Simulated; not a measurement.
PbHfO3 (cubic perovskite): zone-centre phonons and dielectric response

Perturbation theory with PBEsol on the PBEsol cell, ground state and force constants on a 6×6×6 mesh. No spin polarisation. The prototype was imposed, so other structures may be more stable.

Space group Pm-3m (No. 221), cubic; a = 4.119 Å in the conventional setting, 13.98 Å³ an atom. Pb is surrounded by 12 O at 2.91 Å; Hf is surrounded by 6 O at 2.06 Å; O is surrounded by 2 Hf at 2.06 Å and 4 Pb at 2.91 Å.

```cif
data_structure
_symmetry_space_group_name_H-M 'Pm-3m'
_symmetry_Int_Tables_number 221
_cell_length_a 4.1189
_cell_length_b 4.1189
_cell_length_c 4.1189
_cell_angle_alpha 90.000
_cell_angle_beta 90.000
_cell_angle_gamma 90.000
_cell_volume 69.88
loop_
_atom_site_label
_atom_site_type_symbol
_atom_site_symmetry_multiplicity
_atom_site_Wyckoff_symbol
_atom_site_fract_x
_atom_site_fract_y
_atom_site_fract_z
_atom_site_occupancy
Pb1 Pb 1 a 0.00000 0.00000 0.00000 1
Hf1 Hf 1 b 0.50000 0.50000 0.50000 1
O1 O 3 c 0.50000 0.50000 0.00000 1
```

Optical modes without the longitudinal term (negative means imaginary):
```json
{"ω (cm⁻¹)": "-120", "degeneracy": "3", "IR intensity, summed over the level ((D/Å)²/amu)": "68.81"}
{"ω (cm⁻¹)": "108", "degeneracy": "3", "IR intensity, summed over the level ((D/Å)²/amu)": "0.00"}
{"ω (cm⁻¹)": "141", "degeneracy": "3", "IR intensity, summed over the level ((D/Å)²/amu)": "35.55"}
{"ω (cm⁻¹)": "569", "degeneracy": "3", "IR intensity, summed over the level ((D/Å)²/amu)": "60.84"}
```

One optical level at Γ is imaginary (120i cm⁻¹, printed negative): the cell isn't a minimum and would distort. The program warns that the force constants, and all that is formed from them, aren't settled on this k mesh. Of the real levels 2 are infrared active, the strongest at 569 cm⁻¹.

The clamped-ion dielectric constant comes out as 6.77 in all directions. Born charges, averaged over directions: Pb +3.93, Hf +5.71, O -3.21 e.

For comparison, on the r2SCAN cell the mean ε∞ is 6.01 with r2SCAN (ground state on 6×6×6; least gap 2.91 eV), 6.61 with PBE (ground state on 6×6×6; least gap 2.47 eV).

Spin-orbit coupling is left out; in compounds of Pb, Bi, Tl or Hg it can lower a gap by up to about 1 eV, split its edges or invert the bands.

Cost: 8 timed runs behind this needed 2.4 to 58 s of wall time each (median 9.9 s), on 2 threads of AMD EPYC 7R13 (Zen 3). Of these: PBE band structure (5 atoms), 2.4 s; r2SCAN single point (5 atoms), 3.1 s; PBEsol relaxation (5 atoms), 7.2 s; PBE relaxation (5 atoms), 9.2 s; r2SCAN relaxation (5 atoms), 11 s; PBEsol phonon run, 58 s. Launch command: `dft run input.yaml --threads 2 --pin off --max-ram 20275MiB --backend cpu --events-out ev --progress --plain --runs-dir out`. Each time covers all that its run computed. The hosts were shared, so the times are rough. The program was a development build.
